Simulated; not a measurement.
# NaScTe2: reading a single point

```
CELL_PARAMETERS angstrom
6.51049 3.74354 0.01065
-2.15041 3.70932 -0.02314
-2.13023 1.20055 7.68808
ATOMIC_POSITIONS crystal
Na 0.98845 0.97946 0.95281
Na 0.56880 0.48364 0.07024
Sc 0.26467 0.18159 0.49070
Sc 0.74916 0.72516 0.47774
Te 0.12379 0.63803 0.73693
Te 0.60228 0.18794 0.67463
Te 0.41423 0.89902 0.31860
Te 0.90855 0.44270 0.31805
```

The numbers come from plane-wave PAW DFT: PBEsol, no spin polarisation, 420 eV, 3×4×3 (shifted by 0.5, 0, 0 steps) k points, fermi-dirac occupations (width 0.1 eV). Nothing was relaxed.

(1) Which element gives electrons and which takes them?

(2) Is the cell too large or too small?

(3) What is the character of the valence top and the conduction bottom?

(4) Where is the largest force?

(5) Describe some of the short contacts.

(6) Is it stable against the elements?

(7) Metal or insulator? Give the gap.

Origin: a strained cell with displaced atoms, so it need not be a known compound. Caveats: an odd or shifted mesh can miss the band edges, so this level's true gap may be smaller; no spin-orbit coupling, which can shift this gap by tenths of an eV; atoms or cell far from equilibrium.

Answers

(1) Bader charges in e: Na +0.83, Sc +1.49 to +1.52, Te -1.22 to -1.13. In the mean Sc gives up most and Te takes most.

(2) The pressure is 3.7 GPa (compression positive), so with the atoms held at these fractions the cell would first expand; the forces are large, so a full relaxation may end otherwise. The principal stresses -1.8, 2.3, 10.5 GPa differ, so its shape would change too.

(3) Within 0.7 eV of the edges, the states project mainly on Te p (83 %) and Sc d (12 %) below the gap and on Sc d (81 %) above it.

(4) The largest is on Sc4: 4.42 eV/Å, components (-2.12, 2.22, 3.18). It makes 153° with the line to a nearest neighbour, Te8 at 2.42 Å, pointing away from it.

(5) Sc–Te at 2.42 Å: least valence density 0.59 e/Å³ and ELF 0.37 there. Na–Te at 2.84 Å: least valence density 0.14 e/Å³ and ELF 0.04 there, a closed-shell (ionic or weak) contact. These are pseudo-fields; inside the PAW spheres they differ from the all-electron ones.

(6) -0.83 eV an atom against the elements' usual phases (free molecules for gases, crystals otherwise, with no correction for O₂ or N₂), so it is bound against them; other compounds may still compete. Relaxing would lower it.

(7) The gap on the k mesh is 1.07 eV; the mesh may miss the band edges, so the true gap of this level can be smaller.

Timing: the run behind this (8 atoms in its input) took 67 s of wall time on 2 threads (processor not recorded). The program was a development build.
